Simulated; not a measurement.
**PaAs (rocksalt structure)**

Level of theory: DFT, PBE+U (U_eff = 3 eV on Pa 5f), scalar-relativistic, collinear spin; plane waves to 420 eV with PAW datasets, Γ-centred 6×6×6 mesh, 0.05 eV Gaussian smearing; PAW files: the program's generated set soft_2.

```xyz
2
Lattice="0.0000 2.9594 2.9594 2.9594 0.0000 2.9594 2.9594 2.9594 0.0000" Properties=species:S:1:pos:R:3 pbc="T T T"
Pa    2.9594    2.9594    2.9594
As    0.0000    0.0000    0.0000
```

The cell was built from a prototype; rock salt is the usual structure of such lanthanide and actinide compounds.

Starting moments: Pa 1.0 μB on each such atom, all parallel.

Two runs on this cell, alike but for how the open shells were started and searched, both converged. The ends of their outputs, energies left out:

Run A:

```
Magnetization: 1.0045 μB (14.5023 up, 13.4977 down)
Absolute magnetization: 1.0943 μB (∫|ρ↑−ρ↓|, with the PAW one-centre terms)
Per-site moments (μB) at R_I (Å): [(0.91896, 1.22076), (-0.02912, 1.22076)]
Entropy (-TS):   -0.001260 eV (-0.630 meV/atom)
Fermi energy:    14.473270 eV
--- Stress (GPa, compression-positive) ---
        0.971905       0.000000      -0.000001
        0.000000       0.971905       0.000000
        0.000000       0.000000       0.117221
  P = ⅓ Tr σ = 0.6870 GPa (6.870 kbar)
--- Löwdin populations: 2 sites ---
  site symbol       q [e]    m [muB]
     0     Pa     12.9312     1.0552
     1     As     15.0280    -0.0526
--- Occupation matrices: 1 shell (run DFT+U table (all-electron-ortho-atomic); ε = 6.65e-4) ---
  Pa0 f_5F up     Tr n = 1.2578  λ = 0.020 0.036 0.036 0.057 0.057 0.084 0.969  [xyz 1.00 (A2u 1.00) A2u(1.00) | 2× xz2 0.33 (T2u 1.00) T2u(1.00) | 2× x(x2-3y2) 0.33 (T1u 1.00) T1u(1.00) | z3 1.00 (T1u 1.00) T1u(1.00) | z(x2-y2) 1.00 (T2u 1.00) T2u(1.00)]
  Pa0 f_5F dn     Tr n = 0.2602  λ = 0.018 0.022 0.028 0.028 0.055 0.055 0.055  [xyz 1.00 (A2u 1.00) A2u(1.00) | z(x2-y2) 1.00 (T2u 1.00) T2u(1.00) | 2× xz2 0.34 (T2u 1.00) T2u(1.00) | 3× z3 0.33 (T1u 1.00) T1u(1.00)]
```

Run B:

```
Magnetization: 1.0433 μB (14.5217 up, 13.4783 down)
Absolute magnetization: 1.1319 μB (∫|ρ↑−ρ↓|, with the PAW one-centre terms)
Per-site moments (μB) at R_I (Å): [(0.87309, 1.22076), (-0.03905, 1.22076)]
Entropy (-TS):   -0.007119 eV (-3.560 meV/atom)
Fermi energy:    14.395973 eV
--- Stress (GPa, compression-positive) ---
       -3.088471       0.000000       0.000000
        0.000000      -3.088471       0.000000
        0.000000       0.000000      -3.088471
  P = ⅓ Tr σ = -3.0885 GPa (-30.885 kbar)
--- Löwdin populations: 2 sites ---
  site symbol       q [e]    m [muB]
     0     Pa     12.9873     1.1376
     1     As     14.9678    -0.1017
--- Occupation matrices: 1 shell (run DFT+U table (all-electron-ortho-atomic); ε = 6.02e-3) ---
  Pa0 f_5F up     Tr n = 1.2424  λ = 0.031 0.031 0.031 0.043 0.369 0.369 0.369  [3× z(x2-y2) 0.33 (T2u 1.00) T2u(1.00) | xyz 1.00 (A2u 1.00) A2u(1.00) | 3× z3 0.33 (T1u 1.00) T1u(1.00)]
  Pa0 f_5F dn     Tr n = 0.2685  λ = 0.016 0.030 0.030 0.030 0.054 0.054 0.054  [xyz 1.00 (A2u 1.00) A2u(1.00) | 3× z(x2-y2) 0.33 (T2u 1.00) T2u(1.00) | 3× z3 0.33 (T1u 1.00) T1u(1.00)]
```

Question: Which run ended in a state above the other, and by how much?

Answer: Run B, by 262 meV/atom. The Hubbard penalty (U/2) Σ λ(1 − λ), summed over the shells' natural occupations, is 1.63 eV in it and 0.83 eV in the other, beside a total difference of 0.52 eV a cell: fractional occupations explain most of it. In the program's symmetry labels (of the site's group or the nearest higher one, in the neighbours' frame), the partly filled channel of Pa holds 1.1 in T1u in the higher state and 1.0 in T2u in the lower.

Question: How was each started, and what does that suggest?

Answer: The higher one: from atoms, symmetry kept, no search for lower states. The lower one: typed occupation matrices (real harmonics drawn at random), symmetry off. That state was reached by 1 of 5 converged starts: typed occupation matrices (real harmonics drawn at random), symmetry off. Convergence alone doesn't show that the lowest state was found, so several starts are run and the lowest energy is kept. Here keeping the full symmetry without a search trapped the shell.

λ are the eigenvalues of the shell's occupation matrix; the brackets give the leading real orbital and the representation of each set, with weights.

No spin–orbit coupling, a notable omission for heavy elements. The typed orbital occupations weren't kept. Site moments are of spin, integrated over atomic spheres. Outside insulating oxides and halides a U of this size tends to overlocalise the f electrons and swell the cell by several per cent or more; the magnetism that it makes in a metal isn't a prediction either. The k-mesh is coarse, so small energy differences aren't converged.

The pressure of the lower state is 0.7 GPa, since the cell was relaxed in another state.

Run times: 6 of the runs behind this (inputs of 2 atoms) took 12 s to 2 min of wall time each (median 1.7 min), on 2 threads (processor not recorded). The program was a development build.
